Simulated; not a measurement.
# (11,0) C nanotube: bands by functional and under strain, part 2 of 4

Wanted: the relaxed geometry and the bands of the (11,0) C nanotube.

DFT PBE, plane waves, PAW; relaxation of a wire's period (the session's first sound run).

So far. Step 2 (Relaxation of atoms and period): The cell's length comes to 4.270 Å with spin left out.

### Step 3. The wire at its relaxed period

This step: DFT PBE, plane waves, PAW; bands of a perfect wire.

At the relaxed period the bands are computed along the axis; those that cross an energy going forward count the channels that a perfect wire would open there.

The input, input.yaml:

```yaml
crystal:
  lattice:
    - [15.412, 0.0, 0.0]
    - [0.0, 15.324, 0.0]
    - [0.0, 0.0, 4.2699285331]
  atoms:
    - { symbol: C, position: [0.229233067, 0.579957955, 0.000342813] }
    - { symbol: C, position: [0.229233067, 0.420042045, 0.000342813] }
    - { symbol: C, position: [0.315205793, 0.714482247, 0.000341842] }
    - { symbol: C, position: [0.315205793, 0.285517753, 0.000341842] }
    - { symbol: C, position: [0.459840018, 0.780916225, 0.000343046] }
    - { symbol: C, position: [0.459840018, 0.219083775, 0.000343046] }
    - { symbol: C, position: [0.617225267, 0.758154874, 0.000342546] }
    - { symbol: C, position: [0.617225267, 0.241845126, 0.000342546] }
    - { symbol: C, position: [0.73739638, 0.653436149, 0.000343469] }
    - { symbol: C, position: [0.73739638, 0.346563851, 0.000343469] }
    - { symbol: C, position: [0.782198702, 0.5, 0.00034201] }
    - { symbol: C, position: [0.229233067, 0.579957955, 0.33299052] }
    - { symbol: C, position: [0.229233067, 0.420042045, 0.33299052] }
    - { symbol: C, position: [0.315205793, 0.714482247, 0.332991491] }
    - { symbol: C, position: [0.315205793, 0.285517753, 0.332991491] }
    - { symbol: C, position: [0.459840018, 0.780916225, 0.332990288] }
    - { symbol: C, position: [0.459840018, 0.219083775, 0.332990288] }
    - { symbol: C, position: [0.617225267, 0.758154874, 0.332990787] }
    - { symbol: C, position: [0.617225267, 0.241845126, 0.332990787] }
    - { symbol: C, position: [0.73739638, 0.653436149, 0.332989864] }
    - { symbol: C, position: [0.73739638, 0.346563851, 0.332989864] }
    - { symbol: C, position: [0.782198702, 0.5, 0.332991324] }
    - { symbol: C, position: [0.217801298, 0.5, 0.50034201] }
    - { symbol: C, position: [0.26260362, 0.653436149, 0.500343469] }
    - { symbol: C, position: [0.26260362, 0.346563851, 0.500343469] }
    - { symbol: C, position: [0.382774733, 0.758154874, 0.500342546] }
    - { symbol: C, position: [0.382774733, 0.241845126, 0.500342546] }
    - { symbol: C, position: [0.540159982, 0.780916225, 0.500343046] }
    - { symbol: C, position: [0.540159982, 0.219083775, 0.500343046] }
    - { symbol: C, position: [0.684794207, 0.714482247, 0.500341842] }
    - { symbol: C, position: [0.684794207, 0.285517753, 0.500341842] }
    - { symbol: C, position: [0.770766933, 0.579957955, 0.500342813] }
    - { symbol: C, position: [0.770766933, 0.420042045, 0.500342813] }
    - { symbol: C, position: [0.217801298, 0.5, 0.832991324] }
    - { symbol: C, position: [0.26260362, 0.653436149, 0.832989864] }
    - { symbol: C, position: [0.26260362, 0.346563851, 0.832989864] }
    - { symbol: C, position: [0.382774733, 0.758154874, 0.832990787] }
    - { symbol: C, position: [0.382774733, 0.241845126, 0.832990787] }
    - { symbol: C, position: [0.540159982, 0.780916225, 0.832990288] }
    - { symbol: C, position: [0.540159982, 0.219083775, 0.832990288] }
    - { symbol: C, position: [0.684794207, 0.714482247, 0.832991491] }
    - { symbol: C, position: [0.684794207, 0.285517753, 0.832991491] }
    - { symbol: C, position: [0.770766933, 0.579957955, 0.83299052] }
    - { symbol: C, position: [0.770766933, 0.420042045, 0.83299052] }
kpoints:
  mp_grid: { grid: [1, 1, 19] }
  band_path: { path: ["Γ", Z], npoints: 50 }
scf:
  occupations: { method: fermi_dirac, width: 0.05 }
hamiltonian:
  xc: pbe
output:
  dos: { e_range: [-5, 4] }
  write_potential: true
  write_density: true
  volumetric_format: npy
  elf: true
```

Launch:

```console
dft run input.yaml --threads 8 --pin off --max-ram 16384MiB --backend cpu --events-out ev --progress --plain --runs-dir out
```

Numbers of over 12 decimals in the logs are rounded to 6 here.

Log:

```text
[...]
Crystal: 44 atoms, lattice volume = 1008.444 Å³
Basis set: ecut = 420 eV, 19627 PW (Γ)
Bands: 132, of which v1, the nominal top of the filled ones, is band 88 counted from 1 (87 counted from 0)
Symmetry: 8 space group operations
[...]
k-points: 10 of 19
[...]
SCF iter   1: F=—  HF=-11036.847853 eV  |F-HF|=—  |Δ(HF+E_count)|=         —  Δρ=2.52e-3  dr2=9.92e-2  ethr=1.77e-3  ⟨swp⟩=12.7  Hψ=8794  notcnv=0  defer=200
[...]
SCF iter   8: F=-11036.860243 eV  HF=-11036.860243 eV  |F-HF|=3.02e-8  |Δ(HF+E_count)|=   1.69e-7  Δρ=1.18e-6  dr2=8.80e-9  ethr=5.68e-11  ⟨swp⟩=6.8  Hψ=4400  notcnv=0
SCF 1 converged in 8 iterations: F = -11036.860243 eV  dr2 = 8.80e-9
[...]
NSCF: frozen V_eff on 51 k-points
WARN: The output density's exchange-correlation potential varies sharply where the density is thin. Do not read a vacuum level from v_tot or v_xc, or from such a field of the output density. On a cell that repeats whose density bears no net charge and no dipole along the vacuum's axis use v_es (v_loc + v_h of the components); under efield.dipole_correction with no amplitude use v_es + v_field, which holds any externa [...]
SCF converged after 8 iterations
Free energy (F): -11036.860243 eV
[...]
Internal energy: -11036.860212 eV  (E = F + TS)
E sigma→0 (E₀):  -11036.860227 eV
Entropy (-TS):   -0.000031 eV (-0.001 meV/atom)
Fermi energy:    0.155671 eV
[...]
--- Band table (eV; the first three rows and the last of 10) ---
  k-point 0: bands = [... 84 lower, -0.6332, -0.6331, -0.2971, -0.2968, 0.6178, 0.6186, 0.6988, 0.7012, ... 40 higher]
  k-point 1: bands = [... 84 lower, -0.8069, -0.8067, -0.4191, -0.4187, 0.7282, 0.7290, 0.8734, 0.8760, ... 40 higher]
  k-point 2: bands = [... 84 lower, -1.1835, -1.1833, -0.6912, -0.6906, 0.9674, 0.9683, 1.2532, 1.2561, ... 40 higher]
  k-point 9: bands = [... 84 lower, -2.3498, -2.3492, -2.2015, -2.2008, 2.0154, 2.0220, 2.1788, 2.1853, ... 40 higher]
```

The job ended after 94 s (8 threads of Arm Neoverse V1, shared host; peak memory 7.1 GiB).

This step gave:

* band gap: 0.9146 eV

The electronic bands at the labelled points (eV, zero at the Fermi level; v1 is the highest filled band, c1 the lowest empty one):

| point | v4 | v3 | v2 | v1 | c1 | c2 | c3 | c4 |
| --- | --- | --- | --- | --- | --- | --- | --- | --- |
| Γ | -0.79 | -0.79 | -0.45 | -0.45 | 0.46 | 0.46 | 0.54 | 0.55 |
| halfway | -1.94 | -1.94 | -1.79 | -1.79 | 1.61 | 1.61 | 1.72 | 1.72 |
| Z | -2.43 | -2.43 | -2.43 | -2.43 | 1.94 | 1.94 | 1.94 | 1.94 |

ELF in the cb plane at fractional x = 0.218, with atoms of C within 0.2 Å of it. It is the smooth field of the valence electrons, not physical close to the nuclei.

Values, 24 rows by 14 columns, each cell a mean:
```
0.00 0.00 0.00 0.00 0.00 0.00 0.00 0.00 0.00 0.00 0.00 0.00 0.00 0.00
0.00 0.00 0.00 0.00 0.00 0.00 0.00 0.00 0.00 0.00 0.00 0.00 0.00 0.00
0.00 0.00 0.00 0.00 0.00 0.00 0.00 0.00 0.00 0.00 0.00 0.00 0.00 0.00
0.01 0.01 0.01 0.01 0.01 0.01 0.01 0.00 0.00 0.00 0.00 0.00 0.00 0.01
0.06 0.05 0.05 0.05 0.06 0.06 0.04 0.01 0.00 0.00 0.00 0.01 0.03 0.06
0.16 0.11 0.08 0.09 0.14 0.19 0.17 0.10 0.05 0.03 0.04 0.08 0.15 0.19
0.25 0.10 0.05 0.07 0.20 0.39 0.47 0.42 0.34 0.29 0.32 0.40 0.47 0.44
0.37 0.12 0.03 0.07 0.28 0.56 0.66 0.65 0.67 0.70 0.68 0.65 0.66 0.62
0.65 0.39 0.27 0.33 0.57 0.80 0.84 0.70 0.57 0.54 0.55 0.66 0.81 0.84
0.35 0.61 0.85 0.72 0.39 0.46 0.68 0.56 0.25 0.08 0.17 0.47 0.68 0.55
0.48 0.57 0.73 0.64 0.47 0.65 0.81 0.66 0.38 0.25 0.31 0.57 0.80 0.73
0.59 0.28 0.13 0.20 0.50 0.70 0.52 0.28 0.57 0.85 0.70 0.31 0.42 0.68
0.67 0.39 0.28 0.33 0.58 0.80 0.73 0.48 0.56 0.72 0.63 0.47 0.65 0.81
0.29 0.59 0.85 0.71 0.33 0.42 0.68 0.58 0.26 0.11 0.19 0.49 0.69 0.53
0.54 0.60 0.72 0.65 0.53 0.67 0.80 0.64 0.34 0.18 0.26 0.56 0.78 0.74
0.56 0.26 0.13 0.20 0.47 0.73 0.78 0.69 0.64 0.66 0.65 0.66 0.76 0.77
0.32 0.10 0.02 0.06 0.24 0.51 0.62 0.62 0.61 0.61 0.61 0.61 0.63 0.57
0.22 0.11 0.06 0.08 0.18 0.33 0.37 0.30 0.21 0.17 0.19 0.27 0.36 0.36
0.13 0.10 0.07 0.09 0.12 0.14 0.11 0.06 0.02 0.01 0.02 0.04 0.10 0.13
0.04 0.03 0.03 0.03 0.04 0.04 0.02 0.01 0.00 0.00 0.00 0.01 0.02 0.03
0.01 0.01 0.01 0.01 0.01 0.00 0.00 0.00 0.00 0.00 0.00 0.00 0.00 0.00
0.00 0.00 0.00 0.00 0.00 0.00 0.00 0.00 0.00 0.00 0.00 0.00 0.00 0.00
0.00 0.00 0.00 0.00 0.00 0.00 0.00 0.00 0.00 0.00 0.00 0.00 0.00 0.00
0.00 0.00 0.00 0.00 0.00 0.00 0.00 0.00 0.00 0.00 0.00 0.00 0.00 0.00
```
Columns run along c (4.3 Å), rows up along b (15.3 Å). Atoms in or near the plane, at fractional coordinates: C at (0.00, 0.58), C at (0.00, 0.42), C at (0.33, 0.58), C at (0.33, 0.42), C at (0.50, 0.50), C at (0.83, 0.50).

Electrostatic potential energy in the cb plane at fractional x = 0.218, with atoms of C within 0.2 Å of it. With pseudopotentials it is smooth inside the atoms' cores, unlike the true potential.

Values in eV, 24 rows by 14 columns, each cell a mean:
```
  4   4   4   4   4   4   4   4   4   4   4   4   4   4
  4   4   4   4   4   4   4   4   4   4   4   4   4   4
  4   4   4   4   4   4   4   4   4   4   4   4   4   4
  4   4   4   4   4   4   4   4   4   4   4   4   4   4
  4   4   4   4   4   4   4   4   4   4   4   4   4   4
  4   4   4   4   4   4   4   4   4   4   4   4   4   4
  3   4   4   4   3   3   3   3   3   3   3   3   3   3
  1   2   3   2   2  -1  -4  -5  -3  -1  -2  -5  -5  -2
 -5  -2  -1  -2  -4  -6  -8  -9  -5  -2  -4  -8  -9  -7
-51 -37 -15 -29 -49 -48 -29  -6  -1   0  -1  -4 -20 -44
-44 -31 -13 -24 -42 -43 -28 -12  -6  -2  -4 -10 -22 -39
 -9  -3  -1  -2  -6 -26 -50 -55 -44 -19 -34 -54 -53 -35
-13  -7  -3  -5 -11 -23 -39 -43 -31 -13 -24 -41 -41 -29
-56 -42 -18 -33 -54 -53 -34  -8  -2  -1  -2  -6 -24 -49
-36 -24  -9 -18 -34 -33 -19  -6  -2   0  -1  -4 -14 -30
 -1   0   1   1  -1  -4  -8 -10  -6  -3  -5 -10  -9  -5
  2   3   3   3   2   1  -1  -2   0   1   0  -2  -1   0
  4   4   4   4   4   4   4   3   4   4   4   3   3   4
  4   4   4   4   4   4   4   4   4   4   4   4   4   4
  4   4   4   4   4   4   4   4   4   4   4   4   4   4
  4   4   4   4   4   4   4   4   4   4   4   4   4   4
  4   4   4   4   4   4   4   4   4   4   4   4   4   4
  4   4   4   4   4   4   4   4   4   4   4   4   4   4
  4   4   4   4   4   4   4   4   4   4   4   4   4   4
```
Columns run along c (4.3 Å; values clipped at the 3rd and 97th percentile), rows up along b (15.3 Å). Atoms in or near the plane, at fractional coordinates: C at (0.00, 0.58), C at (0.00, 0.42), C at (0.33, 0.58), C at (0.33, 0.42), C at (0.50, 0.50), C at (0.83, 0.50).

Valence density in the cb plane at fractional x = 0.218, with atoms of C within 0.2 Å of it. It is the smooth field of the valence electrons, not physical close to the nuclei.

Ten even steps from '0' (0.0 e/Å³) to '9' (1.9 e/Å³), each cell a mean:
```
00000000000000
00000000000000
00000000000000
00000000000000
00000000000000
00000000000000
00000000000000
00000122212221
32112443222344
87777863101258
86667985212479
42113799888998
53224898666799
98788973111369
65556763111257
21011233322333
00000111111111
00000000000000
00000000000000
00000000000000
00000000000000
00000000000000
00000000000000
00000000000000
```
Columns run along c (4.3 Å), rows up along b (15.3 Å). Atoms in or near the plane, at fractional coordinates: C at (0.00, 0.58), C at (0.00, 0.42), C at (0.33, 0.58), C at (0.33, 0.42), C at (0.50, 0.50), C at (0.83, 0.50).

The gap is 0.915 eV, with spin left out.

### Step 4. Levels at the same atoms, k-mesh 1×1×15

This step: DFT LDA, plane waves, PAW; bands of a perfect wire at the PBE geometry.

The atoms stay at the PBE geometry and the functional changes. At fixed atoms LDA and the gradient-corrected functionals usually give like bands; this run checks that. Against the first PBE run of this kind, the mesh along the wire has 15 points against 19.

Changes to input.yaml since step 3:

```diff
@@ -51,3 +51,3 @@
 kpoints:
-  mp_grid: { grid: [1, 1, 19] }
+  mp_grid: { grid: [1, 1, 15] }
   band_path: { path: ["Γ", Z], npoints: 50 }
@@ -56,8 +56,2 @@
 hamiltonian:
-  xc: pbe
-output:
-  dos: { e_range: [-5, 4] }
-  write_potential: true
-  write_density: true
-  volumetric_format: npy
-  elf: true
+  xc: lda
```

Log:

```text
[...]
Crystal: 44 atoms, lattice volume = 1008.444 Å³
Basis set: ecut = 420 eV, 19627 PW (Γ)
Bands: 132, of which v1, the nominal top of the filled ones, is band 88 counted from 1 (87 counted from 0)
Symmetry: 8 space group operations
[...]
k-points: 8 of 15
[...]
SCF iter   1: F=—  HF=-10685.369675 eV  |F-HF|=—  |Δ(HF+E_count)|=         —  Δρ=3.82e-3  dr2=9.81e-2  ethr=1.77e-3  ⟨swp⟩=12.4  Hψ=7073  notcnv=0  defer=164
[...]
SCF iter   9: F=-10685.383628 eV  HF=-10685.383628 eV  |F-HF|=2.03e-8  |Δ(HF+E_count)|=   5.98e-8  Δρ=1.26e-6  dr2=2.51e-8  ethr=5.68e-11  ⟨swp⟩=21.0  Hψ=7263  notcnv=0
SCF 1 converged in 9 iterations: F = -10685.383628 eV  dr2 = 2.51e-8
[...]
SCF converged after 9 iterations
Free energy (F): -10685.383628 eV
[...]
Internal energy: -10685.383593 eV  (E = F + TS)
E sigma→0 (E₀):  -10685.383611 eV
Entropy (-TS):   -0.000035 eV (-0.001 meV/atom)
Fermi energy:    -0.124717 eV
[...]
--- Band table (eV; the first three rows and the last of 8) ---
  k-point 0: bands = [... 84 lower, -0.9086, -0.9085, -0.5767, -0.5764, 0.3378, 0.3385, 0.4114, 0.4136, ... 40 higher]
  k-point 1: bands = [... 84 lower, -1.1730, -1.1727, -0.7603, -0.7599, 0.5015, 0.5022, 0.6761, 0.6785, ... 40 higher]
  k-point 2: bands = [... 84 lower, -1.6927, -1.6925, -1.1382, -1.1375, 0.8249, 0.8256, 1.1985, 1.2013, ... 40 higher]
  k-point 7: bands = [... 84 lower, -2.6439, -2.6434, -2.4545, -2.4538, 1.6751, 1.6811, 1.8824, 1.8882, ... 40 higher]
```

Wall time 83 s (8 threads); peak memory 6.8 GiB.

This step gave:

- band gap: 0.9142 eV

The electronic bands at the labelled points (eV, zero at the Fermi level; v1 is the highest filled band, c1 the lowest empty one):

| point | v4 | v3 | v2 | v1 | c1 | c2 | c3 | c4 |
| --- | --- | --- | --- | --- | --- | --- | --- | --- |
| Γ | -0.78 | -0.78 | -0.45 | -0.45 | 0.46 | 0.46 | 0.54 | 0.54 |
| halfway | -1.94 | -1.93 | -1.79 | -1.79 | 1.59 | 1.59 | 1.69 | 1.69 |
| Z | -2.42 | -2.42 | -2.42 | -2.42 | 1.89 | 1.89 | 1.90 | 1.90 |

The gap is 0.914 eV, against 0.915 eV under PBE at the relaxed period.

### Step 5. Another level of theory, k-mesh 1×1×15

This step: DFT PBEsol, plane waves, PAW; bands of a perfect wire at the PBE geometry.

The atoms stay at the PBE geometry and the functional changes. At fixed atoms LDA and the gradient-corrected functionals usually give like bands; this run checks that. Against the first PBE run of this kind, the mesh along the wire has 15 points against 19.

Changes to input.yaml since step 4:

```diff
@@ -56,2 +56,2 @@
 hamiltonian:
-  xc: lda
+  xc: pbesol
```

Log:

```text
[...]
Crystal: 44 atoms, lattice volume = 1008.444 Å³
Basis set: ecut = 420 eV, 19627 PW (Γ)
Bands: 132, of which v1, the nominal top of the filled ones, is band 88 counted from 1 (87 counted from 0)
Symmetry: 8 space group operations
[...]
k-points: 8 of 15
[...]
--- Band table (eV; the first three rows and the last of 8) ---
  k-point 0: bands = [... 84 lower, -0.7024, -0.7023, -0.3634, -0.3630, 0.5504, 0.5512, 0.6306, 0.6329, ... 40 higher]
  k-point 1: bands = [... 84 lower, -0.9667, -0.9664, -0.5491, -0.5487, 0.7169, 0.7177, 0.8960, 0.8984, ... 40 higher]
  k-point 2: bands = [... 84 lower, -1.4872, -1.4870, -0.9300, -0.9293, 1.0450, 1.0457, 1.4211, 1.4240, ... 40 higher]
  k-point 7: bands = [... 84 lower, -2.4414, -2.4409, -2.2521, -2.2514, 1.9111, 1.9172, 2.1192, 2.1251, ... 40 higher]
[key lines of the parts left out:]
SCF converged after 8 iterations
Free energy (F): -10849.643814 eV
Fermi energy:    0.088846 eV
```

Run time: 85 s. Hardware: 8 threads; peak memory 6.8 GiB; 11 min of CPU time.

The gap is 0.913 eV, against 0.915 eV under PBE at the relaxed period.

### Step 6. Levels at the same atoms, cutoff 500 eV, k-mesh 1×1×15

This step: DFT r2SCAN, plane waves, PAW; bands of a perfect wire at the PBE geometry.

The atoms stay at the PBE geometry and the functional changes. r2SCAN also reads the kinetic-energy density; it often gives larger moments and wider gaps than PBE, at a higher cost. Against the first PBE run of this kind, the cutoff is 500 eV against 420 and the mesh along the wire has 15 points against 19.

Changes to input.yaml since step 5:

```diff
@@ -56,2 +56,2 @@
 hamiltonian:
-  xc: pbesol
+  xc: r2scan
```

Log:

```text
[...]
Crystal: 44 atoms, lattice volume = 1008.444 Å³
Basis set: ecut = 500 eV, 25577 PW (Γ), exchange–correlation on 480×480×128 points (64 copies of the dense FFT grid, shifted against one another)
Bands: 132, of which v1, the nominal top of the filled ones, is band 88 counted from 1 (87 counted from 0)
Symmetry: 8 space group operations
[...]
k-points: 8 of 15
[...]
--- Band table (eV; the first three rows and the last of 8) ---
  k-point 0: bands = [... 84 lower, -0.7135, -0.7134, -0.3536, -0.3532, 0.6209, 0.6218, 0.7120, 0.7143, ... 40 higher]
  k-point 1: bands = [... 84 lower, -0.9922, -0.9920, -0.5519, -0.5515, 0.8004, 0.8011, 0.9935, 0.9959, ... 40 higher]
  k-point 2: bands = [... 84 lower, -1.5421, -1.5419, -0.9572, -0.9565, 1.1538, 1.1546, 1.5525, 1.5554, ... 40 higher]
  k-point 7: bands = [... 84 lower, -2.5627, -2.5623, -2.3645, -2.3639, 2.1045, 2.1106, 2.3245, 2.3304, ... 40 higher]
[key lines of the parts left out:]
SCF converged after 9 iterations
Free energy (F): -11067.744817 eV
Fermi energy:    0.129968 eV
```

Wall time 2.2 min (8 threads); peak memory 9.8 GiB; 17 min of CPU time.

The electronic bands at the labelled points (eV, zero at the Fermi level; v1 is the highest filled band, c1 the lowest empty one):

```
  point     v4     v3     v2     v1    c1    c2    c3    c4
      Γ  -0.84  -0.84  -0.48  -0.48  0.49  0.49  0.58  0.58
halfway  -2.07  -2.07  -1.91  -1.91  1.72  1.72  1.84  1.84
      Z  -2.59  -2.59  -2.59  -2.59  2.08  2.08  2.08  2.08
```

The gap is 0.974 eV, against 0.915 eV under PBE at the relaxed period.

### Step 7. Comparing the runs

Times are for 8 threads of Arm Neoverse V1, shared host. The series side by side:

```
no.   level  band gap (eV)     time  memory (GiB)
  1     LDA         0.9142     83 s           6.8
  2  PBEsol         0.9134     85 s           6.8
  3  r2SCAN         0.9742  2.2 min           9.8
```

[end of part 2 of 4]

[Logs are printed without paths, hosts, clocks, repeated set-up lines and the standing remarks that a program may print on its own settings, such as how far it seeks lower states.]

[Hosts, paths, dates, database ids (printed as entryN), source tags and the programs' standing remarks are cut or masked in the printed files.]
